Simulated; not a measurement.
**SiC: a single-point run**

Wanted: a converged single-point run for SiC, and a check of what comes out. The structure is shown as the input types it. The cell is built on a prototype (CsCl type) and needn't be the phase found in nature.

Computed with an electronic-structure code (density functional or hybrid calculation with the settings of its input, plane waves (as first typed), unless a step's input says otherwise).

5 further runs of the same task are left out: 1 for a known fault of the program, 4 that didn't finish.

### 1 The structure to begin with

It takes space group Pm-3m (No. 221, cubic). Conventional cell: a = 2.620 Å, b = 2.620 Å, c = 2.620 Å, α = 90.00°, β = 90.00°, γ = 90.00°. Si (site symmetry m-3m) has 8 C at 2.27 Å as nearest neighbours. C (site symmetry m-3m) has 8 Si at 2.27 Å as nearest neighbours.

Coordinates:

```
Si C
1.0
     2.62012    0.00000    0.00000
     0.00000    2.62012    0.00000
     0.00000    0.00000    2.62012
Si C
1 1
Direct
  0.00000 0.00000 0.00000
  0.50000 0.50000 0.50000
```

### 2 Input and run

File input.yaml:

```yaml
crystal:
  lattice:
    - [2.620122866, 0.0, 0.0]
    - [0.0, 2.620122866, 0.0]
    - [0.0, 0.0, 2.620122866]
  atoms:
    - { symbol: Si, position: [0.0, 0.0, 0.0] }
    - { symbol: C, position: [0.5, 0.5, 0.5] }
kpoints:
  mp_grid: { grid: [6, 6, 6] }
hamiltonian:
  xc: r2scan
scf:
  occupations: { method: fermi_dirac, width: 0.02 }
  n_extra_bands: 4
  max_iter: 88
output:
  forces: true
  stress: true
  eigenvalues: true
basis:
  ecutrho_ratio: 2
```

Launch:

```console
dft run input.yaml --threads 4 --pin off --max-ram 3686MiB --backend cpu --events-out ev --progress --plain --runs-dir out
```

**Question.** How will this run end, and is anything wrong with its input?

The run converged and reported no error, with warnings (cutoff below recommended). Its log warns: «basis.ecutrho_ratio = 2 (ecutrho = 1000 eV) is below the records' recommended 2000 eV»

Look at the input: basis.ecutrho_ratio is 2. The grid or cutoff for the density and potential is too coarse for the wavefunction basis: a density holds Fourier components up to twice the waves' wavevector.

To check: delete basis.ecutrho_ratio (the default then holds).

Timing: of two timed runs behind this (inputs of 2 atoms), the shorter took 3.3 s of wall time and the longer 3.4 s, on 4 threads (processor not recorded). For example: r2SCAN single point, 3.4 s. The program was a development build.
